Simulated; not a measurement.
# What a trial cell of GaSn relaxes into

Method: DFT PBE, scalar-relativistic, plane waves, PAW.

The start puts GaSn on the sites of a reported CoO cell (I4/mmm, No. 139), with Ga in place of Co, Sn in place of O, at a guessed volume.

Input of the last, converged step (default PAW datasets):

```yaml
crystal:
  lattice:
    - [-2.0380102518, 2.0380102518, 2.8478757134]
    - [2.0380102518, -2.0380102518, 2.8478757134]
    - [2.0380102518, 2.0380102518, -2.8478757134]
  atoms:
    - { symbol: Ga, position: [0.0, 0.0, 0.0] }
    - { symbol: Sn, position: [0.5, 0.5, 0.0] }
basis:
  ecutwfc: 420
kpoints:
  mp_grid: { grid: [20, 20, 20] }
hamiltonian:
  xc: pbe
scf:
  occupations: { method: gaussian, width: 0.1 }
output:
  forces: true
  stress: true
  eigenvalues: true
relax:
  adjacent_minimum: "off"
  f_tol: 0.01
  max_steps: 80
  cell: { stress_tol: 0.05 }
```

Launched as:

```bash
dft run input.yaml --threads 1 --pin off --max-ram 2560MiB --backend cpu --events-out ev --progress --plain --runs-dir out
```

The run took 4.5 min on 1 thread of Arm Neoverse N1, on a shared host, peak memory 0.77 GiB.

End of the output:

```
SCF converged after 7 iterations
Free energy (F): -9807.068395 eV
Harris-Foulkes:  -9807.068395 eV  (|F-HF|=1.82e-12)
Internal energy: -9807.063021 eV  (E = F + TS)
E sigma→0 (E₀):  -9807.065708 eV
Entropy (-TS):   -0.005374 eV (-2.687 meV/atom)
Fermi energy:    9.319798 eV
--- Per-component energies (eV) ---
  E_band       = -139.442429
  E_kinetic    = 300.807214
  E_local      = -2796.746080  (includes V_loc(G=0)·N_el)
  E_nonlocal   = 389.732088
  E_hartree    = 1440.697920
  E_xc         = -451.549945
  E_vxc        = -153.695615  (∫ρ·V_xc dr)
  E_paw        = -6121.840141  (= ΣΔE_a)
  E_vpaw       = -760.935778  (= ΣTr[D̂ρ^β])
  E_aug_tail   = -0.000112  (compensation charges beyond the density's cutoff)
  E_ewald      = -2568.163965
  E_smearing   = -0.005374  (= −TS)
  E_closure    = 0.000000  (closes the sum)
  Σ components = -9807.068395   (vs F -9807.068395, Δ=0.00e0)
--- Forces (eV/Å), atoms counted from 1 ---
  atom   1  Ga     0.00000000     0.00000000     0.00000000
  atom   2  Sn     0.00000000     0.00000000     0.00000000
  max |Σ_I F_I| component: 1.02e-28 eV/Å
--- Stress (GPa, compression-positive) ---
       -0.006414       0.000000       0.000000
        0.000000      -0.006414       0.000000
        0.000000       0.000000      -0.000962
  P = ⅓ Tr σ = -0.0046 GPa (-0.046 kbar)
--- Relaxed structure (4 steps of the walk, 4 accepted, 1 SCFs on fresh bases) ---
  F+E_penalty+E_count = -9807.06839539 eV   max|allowed force component| = 5.237e-29 eV/Å   (the final SCF, on the basis selected at the relaxed cell)
  cell:  # Å, volume = 48.8691 Å³
    - [-2.051931, 2.051931, 2.901678]
    - [2.051931, -2.051931, 2.901678]
    - [2.051931, 2.051931, -2.901678]
  atoms:
    - { symbol: Ga, position: [0.000000, 0.000000, 0.000000] }
    - { symbol: Sn, position: [0.5, 0.5, 0.000000] }
```

Total energies depend on the potentials used, so only differences within one code and one set of settings carry meaning.

The result has space group Fm-3m (No. 225). Ga has 6 Sn at 2.90 Å; around Sn lie 6 Ga at 2.90 Å.

Against the elements it lies at 0.08 eV/atom. The zero of energy is the elements' standard structures at the same level; no fitted shifts are applied.

For metals, differences of a few meV/atom aren't resolved.

Symmetry constrained the relaxation, so the result can be a saddle point.